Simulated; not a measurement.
BiB₂Sb, ordered on the zincblende lattice (P-4m2) with 4 atoms a cell at its r2SCAN geometry, in a plane-wave code. One PBEsol run serves as the base. The settings are then varied one at a time, some on purpose to values that make no sense. Doubtful ones may also carry a cap on iterations. All numbers are computed, and spin polarisation is off unless an edit sets a moment.

Base input:
```yaml
crystal:
  lattice:
    - [3.7932038829, 0.0, 0.0]
    - [0.0, 3.7932038829, 0.0]
    - [0.0, 0.0, 5.3645596203]
  atoms:
    - { symbol: Sb, position: [0.0, 0.0, 0.0] }
    - { symbol: B, position: [0.0, 0.5, 0.7618180387] }
    - { symbol: Bi, position: [0.5, 0.5, 0.5] }
    - { symbol: B, position: [0.5, 0.0, 0.2381819613] }
kpoints:
  mp_grid: { grid: [4, 4, 4] }
hamiltonian:
  xc: pbesol
scf:
  occupations: { method: fixed }
  n_extra_bands: 5
output:
  forces: true
  stress: true
  eigenvalues: true
```

Base results:
```
Basis set: ecut = 420 eV, 1489 PW (Γ)
Symmetry: 8 space group operations
Space group: P-4m2 (ITA 115)
k-points: 18 of 64 (time reversal used)
SCF converged after 7 iterations
Free energy (F): -18952.962450 eV
Fermi energy:    10.516990 eV
--- Forces (eV/Å), atoms counted from 1 ---
  atom   1  Sb      0.00000      0.00000      0.00000
  atom   2  B       0.00000      0.00000      0.01320
  atom   3  Bi      0.00000      0.00000      0.00000
  atom   4  B       0.00000      0.00000    -0.01320
--- Stress (GPa, compression-positive) ---
       -1.202945       0.000000       0.000000
        0.000000      -1.202945       0.000000
        0.000000       0.000000      -2.370031
  P = ⅓ Tr σ = -1.5920 GPa (-15.920 kbar)
```
The gap over this mesh is 0.560 eV.

Command: `dft run input.yaml --threads 4 --pin off --max-ram 3686MiB --backend cpu --events-out ev --progress --plain --runs-dir out`.

Question: The input is altered as follows. How does the run end?
```yaml
scf:
  occupations: { method: gaussian, width: 0.001 }
```

Answer: Energy, stress and gap stay within 1 meV an atom, 0.1 GPa and 0.005 eV of the base. The width is small against the gap, so it doesn't matter.

Question: What happens with this change?
```yaml
scf:
  occupations: { method: tetrahedron }
```

Answer: Energy, stress and gap stay within 1 meV an atom, 0.1 GPa and 0.005 eV of the base.

Question: The input is altered as follows. How does the run end?
```yaml
basis:
  ecutwfc: 300
```

Answer: 919 plane waves in place of 1489. The free energy moves by +71 meV an atom, the mean stress by +0.46 GPa and the gap on the mesh by -0.011 eV (to 0.549). The basis is too small: these are errors of the cutoff.
```
Warning: basis.ecutwfc = 300 eV is below the records' recommended 420 eV, and the density's cutoff is lower with it unless basis.ecutrho_ratio is high enough to keep the records' density cutoff: compare with a run at a higher cutoff
Basis set: ecut = 300 eV, 919 PW (Γ)
SCF converged after 7 iterations
Free energy (F): -18952.677732 eV
Fermi energy:    10.530437 eV
--- Forces (eV/Å), atoms counted from 1 ---
  atom   1  Sb      0.00000      0.00000      0.00000
  atom   2  B       0.00000      0.00000      0.02958
  atom   3  Bi      0.00000      0.00000      0.00000
  atom   4  B       0.00000      0.00000    -0.02958
--- Stress (GPa, compression-positive) ---
       -0.731889       0.000000       0.000000
        0.000000      -0.731889       0.000000
        0.000000       0.000000      -1.928811
  P = ⅓ Tr σ = -1.1309 GPa (-11.309 kbar)
```

Question: These lines are set or replaced. What follows?
```yaml
scf:
  max_iter: 66
basis:
  ecutwfc: 40
```

Answer: 37 plane waves in place of 1489. The free energy moves by +330096 meV an atom, the mean stress by -765.12 GPa and the gap on the mesh by -5.167 eV (no gap is left). The basis is too small: these are errors of the cutoff.
```
Warning: basis.ecutwfc = 40 eV is below the records' recommended 420 eV, and the density's cutoff is lower with it unless basis.ecutrho_ratio is high enough to keep the records' density cutoff: compare with a run at a higher cutoff
Basis set: ecut = 40 eV, 37 PW (Γ)
SCF converged after 12 iterations
Free energy (F): -17632.578995 eV
Fermi energy:    21.845522 eV
--- Forces (eV/Å), atoms counted from 1 ---
  atom   1  Sb      0.00000      0.00000      0.00000
  atom   2  B       0.00000      0.00000      3.13551
  atom   3  Bi      0.00000      0.00000      0.00000
  atom   4  B       0.00000      0.00000    -3.13551
--- Stress (GPa, compression-positive) ---
     -767.185019       0.000000       0.000000
        0.000000    -767.185019       0.000000
        0.000000       0.000000    -765.775633
  P = ⅓ Tr σ = -766.7152 GPa (-7667.152 kbar)
```

Spin-orbit coupling is left out; in compounds of Pb, Bi, Tl or Hg it can lower a gap by up to about 1 eV, split its edges or invert the bands.

Time and hardware: 5 timed runs behind this (inputs of 4 atoms) took 0.47 to 1.2 s of wall time each (median 1.2 s), on 4 threads (processor not recorded). Of these: PBEsol single point, 1.2 s. The program was a development build.
